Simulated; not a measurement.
**Mn, diamond: geometry optimisation**

Theory: DFT, PBE, plane waves (420 eV) with PAW, scalar-relativistic.

k-point mesh 11×11×11, Fermi-Dirac smearing 0.05 eV, starting moments 3.00 ×2 μB. Cell and atoms relax.

Starting structure:

```yaml
crystal:
  lattice:
    - [0.0, 2.5125686141, 2.5125686141]
    - [2.5125686141, 0.0, 2.5125686141]
    - [2.5125686141, 2.5125686141, 0.0]
  atoms:
    - { symbol: Mn, position: [0.125, 0.125, 0.125], spin: 3.0 }
    - { symbol: Mn, position: [0.875, 0.875, 0.875], spin: 3.0 }
hamiltonian:
  xc: pbe
  pseudopotentials:
    kind: paw
    paw:
      Mn: "pseudopotentials/Mn.paw"
basis:
  ecutwfc: 420
  fft_grid_basis: typed
kpoints:
  mp_grid: { grid: [11, 11, 11], shift: [0, 0, 0] }
magnetization:
  spin_polarized: true
scf:
  occupations: { method: fermi_dirac, width: 0.05 }
relax:
  max_steps: 60
  f_tol: 0.01
  cell: {}
```

Question: The pressure at the start is -5.9 GPa. By how much does the volume change?

Answer: From 15.86 to 15.17 Å³ per atom, -4.3 %. The final cell has a = 4.952 Å.

Question: How much energy does the relaxation gain?

Answer: 13.1 meV per atom.

Question: Which magnetic state does it end in?

Answer: non-magnetic.

Timing: the PBE relaxation behind this (2 atoms in its input) took 47 s of wall time on one thread of Intel Xeon Platinum 8259CL (Skylake/Cascade Lake). The command was `dft run input.yaml --threads 1 --pin off --max-ram 3584MiB --backend cpu --events-out ev --progress --plain --runs-dir out`. The host was shared, and the program was a development build.
